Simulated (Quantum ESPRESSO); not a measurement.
**CaO (Lime): zone-centre phonons**

Aim: the zone-centre modes of CaO (Lime).

Calculated with Quantum ESPRESSO 7.5; DFT PBE, scalar-relativistic, plane waves, PseudoDojo norm-conserving pseudopotentials.

### Step 1. Set-up

The structure is cubic, space group Fm-3m (No. 225). The conventional cell has a = 4.813 Å, b = 4.813 Å, c = 4.813 Å, α = 90.00°, β = 90.00°, γ = 90.00°. Ca has 6 O at 2.41 Å nearest. Nearest to O lie 6 Ca at 2.41 Å. Farther neighbours and most contacts between anions are not listed.

### Step 2. A first look

A cheap run with smearing and empty bands tells whether the crystal has a gap, which decides between fixed occupations and smearing later on.

Contents of probe.in:

```
 &control
    calculation='scf',
    prefix='x',
    outdir='./tmp',
    pseudo_dir='./pseudo',
    tprnfor=.true.,
    tstress=.true.,
    verbosity='high',
 /
 &system
    ibrav=0,
    nat=2,
    ntyp=2,
    ecutwfc=92.0,
    occupations='smearing',
    smearing='gaussian',
    degauss=0.01,
 /
 &electrons
    conv_thr=1.0d-07,
    mixing_beta=0.7,
    electron_maxstep=100,
 /
ATOMIC_SPECIES
 Ca     40.0780  Ca.upf
 O      15.9990  O.upf
CELL_PARAMETERS angstrom
    -2.406500000    0.000000000    2.406500000
     0.000000000    2.406500000    2.406500000
    -2.406500000    2.406500000    0.000000000
ATOMIC_POSITIONS crystal
 Ca     0.000000000   0.000000000   0.000000000
 O      0.500000000   0.500000000   0.500000000
K_POINTS automatic
 6 6 6 0 0 0
```

The run is started by

```
$ OMP_NUM_THREADS=1 mpirun -n 4 pw.x -nk 4 -in probe.in > probe.out
```

What it wrote:

```text
[banners, grids, parts of the stress and lines that vanish by symmetry left out]
Program PWSCF v.7.5
     Message from routine setup:
     using ibrav=0 with symmetry is DISCOURAGED, use correct ibrav instead
[...]
kinetic-energy cutoff     =      92.0000  Ry
     charge density cutoff     =     368.0000  Ry
     scf convergence threshold =      1.0E-07
[...]
Exchange-correlation= PBE
                           (   1   4   3   4   0   0   0)
[...]
48 Sym. Ops., with inversion, found
[...]
(     0          1          0      )
                  (     0          0          1      )
[...]
(  0.0000000  1.0000000  0.0000000 )
                  ( -0.0000000 -0.0000000  1.0000000 )
[...]
(     1          0         -1      )
                  (     0          0         -1      )
[...]
( -0.0000000 -1.0000000 -0.0000000 )
[...]
(     0          1         -1      )
                  (     0          1          0      )
[...]
( -1.0000000  0.0000000  0.0000000 )
                  (  0.0000000  1.0000000 -0.0000000 )
[...]
number of k points=    16  Gaussian smearing, width (Ry)=  0.0100
[...]
End of self-consistent calculation
[...]
the Fermi energy is     9.7131 ev
!    total energy              =    -110.77446901 Ry
[...]
convergence has been achieved in   8 iterations
[...]
atom    1 type  1   force =     0.00000000   -0.00000000    0.00000000
     atom    2 type  2   force =    -0.00000000    0.00000000   -0.00000000
[...]
Total force =     0.000000     Total SCF correction =     0.000000
[...]
total   stress  (Ry/bohr**3)                   (kbar)     P=        9.51
[...]
XML data file, charge density, pseudopotentials, collected wavefunctions

   JOB DONE.
```

Wall time 3.1 s (4 MPI ranks of Intel Xeon Platinum 8488C (Sapphire Rapids), shared host).

This step gave:

```
volume per atom   : 13.94 Å³
pressure          : 0.951 GPa
gap on the k-mesh : 3.663 eV
```

A gap of 3.7 eV opens on this mesh, so the crystal is taken as an insulator; the start stands at 0.95 GPa.

### Step 3. Relaxing the cell and atoms

The relaxation runs at a cutoff a fifth above that of the response, since stress converges more slowly with the basis than frequencies do. Forces and stress are brought to rest with tight thresholds.

Contents of relax.in:

```
 &control
    calculation='vc-relax',
    prefix='x',
    outdir='./tmp',
    pseudo_dir='./pseudo',
    tprnfor=.true.,
    tstress=.true.,
    forc_conv_thr=2.0d-05,
    etot_conv_thr=1.0d-07,
    nstep=40,
 /
 &system
    ibrav=0,
    nat=2,
    ntyp=2,
    ecutwfc=110,
    occupations='fixed',
    nbnd=10,
 /
 &electrons
    conv_thr=1.0d-11,
    mixing_beta=0.7,
    electron_maxstep=100,
 /
 &ions
 /
 &cell
    press_conv_thr=0.2,
 /
ATOMIC_SPECIES
 Ca     40.0780  Ca.upf
 O      15.9990  O.upf
CELL_PARAMETERS angstrom
    -2.406500000    0.000000000    2.406500000
     0.000000000    2.406500000    2.406500000
    -2.406500000    2.406500000    0.000000000
ATOMIC_POSITIONS crystal
 Ca     0.000000000   0.000000000   0.000000000
 O      0.500000000   0.500000000   0.500000000
K_POINTS automatic
 8 8 8 0 0 0
```

The run is started by

```
$ OMP_NUM_THREADS=1 mpirun -n 4 pw.x -nk 4 -in relax.in > relax.out
```

What it wrote:

```text
[banners, grids, parts of the stress and lines that vanish by symmetry left out]
[banner, memory and clock lines left out]
Program PWSCF v.7.5

[...]
kinetic-energy cutoff     =     110.0000  Ry
     charge density cutoff     =     440.0000  Ry
     scf convergence threshold =      1.0E-11
[...]
energy convergence thresh.=      1.0E-07
     force convergence thresh. =      2.0E-05
     press convergence thresh. =      2.0E-01
     Exchange-correlation= PBE
                           (   1   4   3   4   0   0   0)
[...]
48 Sym. Ops., with inversion, found
[...]
number of k points=    29
[...]
End of self-consistent calculation
[...]
highest occupied, lowest unoccupied level (ev):     7.7453   11.4074
!    total energy              =    -110.77448658 Ry
[...]
convergence has been achieved in  14 iterations
[...]
atom    1 type  1   force =    -0.00000000    0.00000000    0.00000000
     atom    2 type  2   force =     0.00000000    0.00000000   -0.00000000
     Total force =     0.000000     Total SCF correction =     0.000000
[...]
total   stress  (Ry/bohr**3)                   (kbar)     P=        9.14
[...]
number of bfgs steps    =   0
[...]
CELL_PARAMETERS (angstrom)
[...]
ATOMIC_POSITIONS (crystal)
Ca               0.0000000000        0.0000000000        0.0000000000
O                0.5000000000        0.5000000000        0.5000000000
[...]
New effective cutoffs (rho, wfc):  437.69  109.62
[...]
End of self-consistent calculation
[...]
highest occupied, lowest unoccupied level (ev):     7.6940   11.3570
!    total energy              =    -110.77452598 Ry
[...]
convergence has been achieved in   7 iterations
[...]
atom    1 type  1   force =    -0.00000000   -0.00000000    0.00000000
     atom    2 type  2   force =     0.00000000    0.00000000   -0.00000000
     Total force =     0.000000     Total SCF correction =     0.000000
[...]
total   stress  (Ry/bohr**3)                   (kbar)     P=        4.09
[...]
number of bfgs steps    =   1
[...]
CELL_PARAMETERS (angstrom)
[...]
ATOMIC_POSITIONS (crystal)
Ca               0.0000000000        0.0000000000       -0.0000000000
O                0.5000000000        0.5000000000        0.5000000000
[...]
New effective cutoffs (rho, wfc):  436.59  109.35
[...]
End of self-consistent calculation
[...]
highest occupied, lowest unoccupied level (ev):     7.6524   11.3161
!    total energy              =    -110.77453608 Ry
[...]
convergence has been achieved in   8 iterations
[...]
atom    1 type  1   force =    -0.00000000    0.00000000   -0.00000000
     atom    2 type  2   force =     0.00000000    0.00000000    0.00000000
     Total force =     0.000000     Total SCF correction =     0.000000
[...]
total   stress  (Ry/bohr**3)                   (kbar)     P=        0.06
[...]
number of bfgs steps    =   2
[...]
small trust_radius: resetting bfgs history
[...]
CELL_PARAMETERS (angstrom)
[...]
ATOMIC_POSITIONS (crystal)
Ca               0.0000000000        0.0000000000       -0.0000000000
O                0.5000000000        0.5000000000        0.5000000000
[...]
New effective cutoffs (rho, wfc):  436.58  109.35
[...]
End of self-consistent calculation
[...]
highest occupied, lowest unoccupied level (ev):     7.6521   11.3157
!    total energy              =    -110.77453608 Ry
[...]
convergence has been achieved in   4 iterations
[...]
atom    1 type  1   force =     0.00000000    0.00000000    0.00000000
     atom    2 type  2   force =     0.00000000    0.00000000    0.00000000
     Total force =     0.000000     Total SCF correction =     0.000000
[...]
total   stress  (Ry/bohr**3)                   (kbar)     P=        0.03
[...]
bfgs converged in   4 scf cycles and   3 bfgs steps
[...]
End of BFGS Geometry Optimization
     Final enthalpy           =    -110.7745360789 Ry
     File ./tmp/x.bfgs deleted, as requested
[...]
CELL_PARAMETERS (angstrom)
[...]
ATOMIC_POSITIONS (crystal)
Ca               0.0000000000        0.0000000000       -0.0000000000
O                0.5000000000        0.5000000000        0.5000000000
[...]
Final scf calculation at the relaxed structure.
[...]
kinetic-energy cutoff     =     110.0000  Ry
     charge density cutoff     =     440.0000  Ry
     scf convergence threshold =      1.0E-13
[...]
press convergence thresh. =      2.0E-01
     Exchange-correlation= PBE
                           (   1   4   3   4   0   0   0)
[...]
48 Sym. Ops., with inversion, found
[...]
number of k points=    29
[...]
c_bands:  1 eigenvalues not converged
     c_bands:  1 eigenvalues not converged
[...]
End of self-consistent calculation
[...]
highest occupied, lowest unoccupied level (ev):     7.6521   11.3157
!    total energy              =    -110.77453630 Ry
[...]
convergence has been achieved in  12 iterations
[...]
atom    1 type  1   force =    -0.00000000    0.00000000   -0.00000000
     atom    2 type  2   force =     0.00000000   -0.00000000    0.00000000
     Total force =     0.000000     Total SCF correction =     0.000000
[...]
total   stress  (Ry/bohr**3)                   (kbar)     P=        0.03
[...]
XML data file, charge density, pseudopotentials, collected wavefunctions
```

Run time: 23 s. Hardware: 4 MPI ranks.

The steps of the relaxation:

| step | energy less that of the first step (eV) | largest force (eV/Å) | pressure (GPa) | volume (Å³) |
| --- | --- | --- | --- | --- |
| 1 | 0.0000 | 0.0000 | 0.91 | 27.87 |
| 2 | -0.0005 | 0.0000 | 0.41 | 28.00 |
| 3 | -0.0007 | 0.0000 | 0.01 | 28.11 |
| 4 | -0.0007 | 0.0000 | 0.00 | 28.11 |
| 5 | -0.0007 | 0.0000 | 0.00 | 28.11 |

| conventional cell, symmetrised | before | after | change |
| --- | --- | --- | --- |
| a (Å) | 4.813 | 4.827 | +0.3 % |
| b (Å) | 4.813 | 4.827 | +0.3 % |
| c (Å) | 4.813 | 4.827 | +0.3 % |
| volume (Å³/atom) | 13.94 | 14.06 | +0.9 % |

The relaxed structure:

```
CELL_PARAMETERS angstrom
-2.41331 0.00000 2.41331
0.00000 2.41331 2.41331
-2.41331 2.41331 0.00000
ATOMIC_POSITIONS crystal
Ca 0.00000 0.00000 0.00000
O 0.50000 0.50000 0.50000
```

The last row of the table of steps is pw.x's closing run on a basis chosen anew for the final cell, so its energy can jump.

Numbers from this step:

```yaml
volume_per_atom: 14.06 Å³
pressure: 0.003000 GPa
gap_on_the_k_mesh: 3.664 eV
```

The volume changes by +0.9 % from the cell with which this run began.

### Step 4. Self-consistent run for the response

The response is built on this ground state, so it is converged far tighter than an energy would need. With a gap, occupations are fixed, which also allows the response to an electric field.

Contents of scf.in:

```
 &control
    calculation='scf',
    prefix='x',
    outdir='./tmp',
    pseudo_dir='./pseudo',
    tprnfor=.true.,
    tstress=.true.,
 /
 &system
    ibrav=0,
    nat=2,
    ntyp=2,
    ecutwfc=92.0,
    occupations='fixed',
    nbnd=10,
 /
 &electrons
    conv_thr=1.0d-12,
    mixing_beta=0.7,
    electron_maxstep=100,
 /
ATOMIC_SPECIES
 Ca     40.0780  Ca.upf
 O      15.9990  O.upf
CELL_PARAMETERS angstrom
    -2.413308248    0.000000000    2.413308248
     0.000000000    2.413308248    2.413308248
    -2.413308248    2.413308248    0.000000000
ATOMIC_POSITIONS crystal
 Ca     0.000000000   0.000000000   0.000000000
 O      0.500000000   0.500000000   0.500000000
K_POINTS automatic
 8 8 8 0 0 0
```

The run is started by

```
$ OMP_NUM_THREADS=1 mpirun -n 4 pw.x -nk 4 -in scf.in > scf.out
```

What it wrote:

```text
[banners, grids, parts of the stress and lines that vanish by symmetry left out]
[banner, memory and clock lines left out]
Program PWSCF v.7.5

[...]
kinetic-energy cutoff     =      92.0000  Ry
     charge density cutoff     =     368.0000  Ry
     scf convergence threshold =      1.0E-12
[...]
Exchange-correlation= PBE
                           (   1   4   3   4   0   0   0)
[...]
48 Sym. Ops., with inversion, found
[...]
number of k points=    29
[...]
End of self-consistent calculation
[...]
highest occupied, lowest unoccupied level (ev):     7.6521   11.3157
!    total energy              =    -110.77452737 Ry
[...]
convergence has been achieved in  16 iterations
[...]
atom    1 type  1   force =     0.00000000    0.00000000    0.00000000
     atom    2 type  2   force =     0.00000000    0.00000000    0.00000000
     Total force =     0.000000     Total SCF correction =     0.000000
[...]
total   stress  (Ry/bohr**3)                   (kbar)     P=        0.02
[...]
XML data file, charge density, pseudopotentials, collected wavefunctions
```

Run time: 6.1 s. Hardware: 4 MPI ranks; 23 s of CPU time.

Numbers from this step:

```
pressure : 0.002 GPa
```

The cell stands at 0.002 GPa, close enough for phonons.

[end of part 1 of 5]

[Host names and launcher messages were left out of these logs when they were recorded.]

[Logs are printed without paths, hosts, clocks, repeated set-up lines and the standing remarks that a program may print on its own settings, such as how far it seeks lower states.]

[Hosts, paths, dates, database ids (printed as entryN), source tags and the programs' standing remarks are cut or masked in the printed files.]
